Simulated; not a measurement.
This run works on a generated trial structure, not on a known crystal.

Input and command of a plane-wave DFT calculation:

```yaml
crystal:
  lattice:
    - [3.27224384, 0.0, 0.0]
    - [0.0, 3.27224384, 0.0]
    - [0.0, 0.0, 13.88295487]
  atoms:
    - { symbol: Ti, position: [0.5, 0.5, 0.16666667], spin: 1.0 }
    - { symbol: Ti, position: [0.0, 0.0, 0.33333333], spin: 1.0 }
    - { symbol: Ti, position: [0.5, 0.5, 0.5], spin: 1.0 }
    - { symbol: Ti, position: [0.0, 0.0, 0.66666667], spin: 1.0 }
    - { symbol: Ti, position: [0.5, 0.5, 0.83333333], spin: 1.0 }
    - { symbol: Al, position: [0.0, 0.0, 0.0] }
    - { symbol: "N", position: [0.0, 0.0, 0.16666667] }
    - { symbol: "N", position: [0.5, 0.5, 0.33333333] }
    - { symbol: "N", position: [0.0, 0.0, 0.5] }
    - { symbol: "N", position: [0.5, 0.5, 0.66666667] }
    - { symbol: "N", position: [0.0, 0.0, 0.83333333] }
    - { symbol: "N", position: [0.5, 0.5, 0.0] }
basis:
  ecutwfc: 420
kpoints:
  mp_grid: { grid: [6, 6, 2] }
hamiltonian:
  xc: pbe
scf:
  occupations: { method: gaussian, width: 0.1 }
  lower_state_search: "off"
output:
  forces: true
  stress: true
  eigenvalues: true
  populations: true
magnetization:
  spin_polarized: true
relax:
  adjacent_minimum: "off"
  f_tol: 0.04
  max_steps: 70
  cell: { stress_tol: 0.4 }
```

```bash
dft run input.yaml --threads 1 --pin off --max-ram 2560MiB --backend cpu --events-out ev --progress --plain --runs-dir out
```

Processor: Intel(R) Xeon(R) Processor @ 2.50GHz (Skylake/Cascade Lake), 1 thread, on a host shared with other jobs.

Task: Estimate time, memory and problem size.

Result: About 9.1 min, peak memory 0.65 GiB. It solves 61 bands at 20 k points (after reduction by symmetry) with about 2119 plane waves (on the last cell), in 105 SCF iterations over 9 ionic steps.
